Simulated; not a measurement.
Li₈Cl₇O, a cell with a point defect

```
Li Cl O
1.0
     0.00000    5.18080    5.18080
     5.18080    0.00000    5.18080
     5.18080    5.18080    0.00000
Li Cl O
8 7 1
Cartesian
  0.0000 0.0000 0.0000
  2.5904 2.5904 0.0000
  2.5904 0.0000 2.5904
  5.1808 2.5904 2.5904
  0.0000 2.5904 2.5904
  2.5904 5.1808 2.5904
  2.5904 2.5904 5.1808
  5.1808 5.1808 5.1808
  2.5904 2.5904 2.5904
  5.1808 5.1808 2.5904
  5.1808 2.5904 5.1808
  7.7712 5.1808 5.1808
  2.5904 5.1808 5.1808
  5.1808 7.7712 5.1808
  5.1808 5.1808 7.7712
  7.7712 7.7712 7.7712
```

Level: r2SCAN, collinear spin; 500 eV; 4×4×4 Γ-centred mesh; gaussian occupations (width 0.0431 eV); the program, fixed geometry.

Magnetic state (reached from a saved solution, and it need not be the lowest): O16 up.

(1) Is there a gap, and of what kind?

(2) Give the spin moments.

(3) Which atom feels the largest force, and which way?

(4) Which orbitals make up the band edges?

Origin: a cell with a point defect, so it need not be a known compound. Caveats: the state breaks the symmetry of the cell.

Answers

(1) The gap is 1.47 eV, indirect or between spins (the least direct gap found is 1.59 eV).

(2) O16 +0.91 μB of spin moment in small spheres round the atoms, which read low; net size 1.00 μB a cell.

(3) The largest is on Li3 (and as large on other atoms): 0.37 eV/Å, components (0.00, -0.37, 0.00). It makes 180° with the line to a nearest neighbour, Cl9 at 2.59 Å, pointing away from it.

(4) Within 0.7 eV of the edges, the states project mainly on O p (90 %) below the gap and on O p (88 %) above it.

Run time: the run behind this (16 atoms in its input) took 3.1 min (wall time) on 2 threads (processor not recorded). The program was a development build.
